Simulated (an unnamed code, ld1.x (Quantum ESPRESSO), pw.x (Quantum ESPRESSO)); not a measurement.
## Equation-of-state test of one ultrasoft potential (iron (Fe))

ld1.x (Quantum ESPRESSO) 7.5 input, shortened:

```
&input
   title='Fe', zed=26., rel=1, dft='PBESOL', iswitch=3,
   config='[Ar] 3d6 4s2 4p0'
 /
 &inputp
   pseudotype=3, tm=.true., lloc=-1, rcloc=1.50,
   nlcc=.false.,
   which_augfun='PSQ', rmatch_augfun_nc=.true.
 /
6
4S  1  0   2.00   0.00  1.70  2.35  0.0
4S  1  0   0.00   0.85  1.70  2.35  0.0
3P  2  1   6.00   0.00  1.20  1.35  0.0
4P  3  1   0.00   0.00  1.20  1.35  0.0
3D  3  2   6.00   0.00  1.40  1.50  0.0
3D  3  2   0.00   0.20  1.40  1.50  0.0
 &test
   configts(1)='3p6 3d6 4s2 4p0'
 /
```

Crystal test: bcc Fe in pw.x 7.5, no spin, 17³ k-points, Fermi–Dirac smearing 0.01 Ry, cutoffs 110/880 Ry. The reference is all-electron LAPW (unnamed code) with the same functional, mesh and smearing; V0 and B0 come from Birch–Murnaghan fits to the pressures at five volumes. Errors are pseudo minus all-electron; Δ is the rms difference of the E(V) curves that follow from these fits, minima aligned, over ±6 % about the mean V0. Mesh and smearing are coarse, so the numbers serve the comparison and aren't converged zero-temperature values; the lattice is a test structure that the element need not adopt. Spin polarisation and strong correlation are left out, which matters for this element.

All-electron: a0 = 2.728 Å (V0 = 10.15 Å³/atom), B0 = 292.0 GPa.

Task: How far does the potential miss the all-electron equation of state?

Result: mean pressure error (GPa): +5.29; a0 (Å): 2.744; a0 error (%): +0.58; B0 error (%): -1.1; Δ (meV/atom): 11.4. The largest radius (2.35 bohr) exceeds half the bond length (2.23 bohr), so the spheres overlap, which is one possible source of error among others. This is a poor potential for the solid. Atomic configuration tests: 1 of 7 tests not solved or not reliable.

```
V (Å³/atom)  P all-electron (GPa)  P pseudo (GPa)
      9.636                 17.18           23.52
      9.889                  8.13           13.93
     10.143                  0.26            5.51
     10.397                 -6.58           -1.84
     10.650                -12.53           -8.20
```

Task: At the middle volume, how do free energy and pressure move when the wave cutoff is lowered (ecutrho held at 880 Ry)?

Result:

```json
{"cutoff (Ry)": "50", "shift of F (meV/atom)": "+323.5", "shift of P (GPa)": "-8.78"}
{"cutoff (Ry)": "66", "shift of F (meV/atom)": "+82.4", "shift of P (GPa)": "-6.06"}
{"cutoff (Ry)": "88", "shift of F (meV/atom)": "+7.9", "shift of P (GPa)": "+0.50"}
```

The run at the middle volume (165 k-points, 11 iterations) took about 46 s on one core of a shared host (Neoverse-V2, 96 threads, 742 GiB, load 55).
